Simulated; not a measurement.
# Trial structures of Si₅Sn: starts and ends

Computed with DFT PBE, scalar-relativistic, plane waves, PAW. Settings: cutoff 420 eV, Γ-centred meshes spaced at most about 0.3 Å⁻¹, and about 0.25 Å⁻¹ or finer for metals (2π included), Gaussian smearing. No spin polarisation in the final relaxations.

Each guess was relaxed in cell and atoms at zero pressure, within the symmetry of its start. All energies are static (0 K, no zero-point motion). Coordination counts Si atoms around Sn (those within 1.25 times the shortest such distance or 1.15 times the sum of covalent radii; a plus sign parts nearer from farther groups; the shortest distance is added where it is long for a bond). For orderings, «n of Z unlike» gives the unlike atoms among the Z nearest shared sites at the start, averaged over those sites.

| guess | made from | start group | V start (Å³/atom) | end group | V end (Å³/atom) | coordination at the end | gap on mesh (eV) | E over the lowest end (meV/atom) |
| --- | --- | --- | --- | --- | --- | --- | --- | --- |
| 1 | Si/Sn on fcc sites, 3.3 of 12 unlike | Pmmm | 17.3 | Pmmm | 17.1 | Sn 10 from 3.2 Å | 0 | 120 |
| 2 | Si/Sn on hcp sites, 4.0 of 12 unlike | P-62m | 17.3 | P-62m | 17.3 | Sn 12+6 from 3.1 Å | 0 | 189 |
| 3 | Si/Sn on hcp sites, 4.0 of 12 unlike | P-62m | 17.3 | P6/mmm (CaCu5) | 17.4 | Sn 6+12 from 3.1 Å | 0 | 190 |
| 4 | Si/Sn on hcp sites, 2.0 of 12 unlike | P-6m2 | 17.3 | ? | ? | ? | ? | ? |
| 5 | Si/Sn on fcc sites, 2.0 of 12 unlike | P-3m1 | 17.3 | P-3m1 | 18.4 | Sn 6 | 0 | 0 |

Guess 4 as it starts:

```xyz
6
Lattice="2.9463 0.0000 0.0000 -1.4731 2.5515 0.0000 0.0000 0.0000 13.8411" Properties=species:S:1:pos:R:3 pbc="T T T"
Si    0.0000    1.7010    9.2274
Si    0.0000    1.7010    4.6137
Si    1.4731    0.8505   11.5343
Si    1.4731    0.8505    2.3069
Si    1.4731    0.8505    6.9206
Sn    0.0000    1.7010    0.0000
```

Question: Fill in the missing row: what does this guess relax into, and where does it rank?

Answer: It ends in space group P-6m2 (No. 187), with a = 3.565 Å, c = 10.177 Å, 18.7 Å³/atom and no gap. It lies 47 meV/atom over the lowest end, above guess 5 and below guess 1. Counting Si atoms around Sn, this end has Sn 6+2 from 3.0 Å and the lowest (guess 5) has Sn 6.

```xyz
6
Lattice="3.5652 0.0000 0.0000 -1.7826 3.0876 0.0000 0.0000 0.0000 10.1768" Properties=species:S:1:pos:R:3 pbc="T T T"
Si    0.0000    2.0584    6.7063
Si    0.0000    2.0584    3.4705
Si    1.7826    1.0292    7.9965
Si    1.7826    1.0292    2.1803
Si    1.7826    1.0292    5.0884
Sn    0.0000    2.0584    0.0000
```

Energies over the elements count from the elements' standard structures at the same level, with no fitted energy shifts. The references include grey tin.

Question: Is the lowest end bound against the elements?

Answer: No: its formation energy is +0.33 eV/atom. A positive value: parting into the elements would lower its energy.

For metals, differences of a few meV/atom aren't resolved. Cells relaxed within their symmetry can be saddle points. A lower structure may well exist outside this small set. Some types were kept out of the candidates beforehand, so the set may lack a known form.

Run times: 5 of the runs behind this (PBE cell relaxation; inputs of 6 atoms) took 2.5 to 13 min of wall time each (median 3.7 min), on one thread of Intel Xeon Platinum 8259CL (Skylake/Cascade Lake). Launch command: `dft run input.yaml --threads 1 --pin off --max-ram 2560MiB --backend cpu --events-out ev --progress --plain --runs-dir out`. The hosts were shared, so the times are rough. The program was a development build.
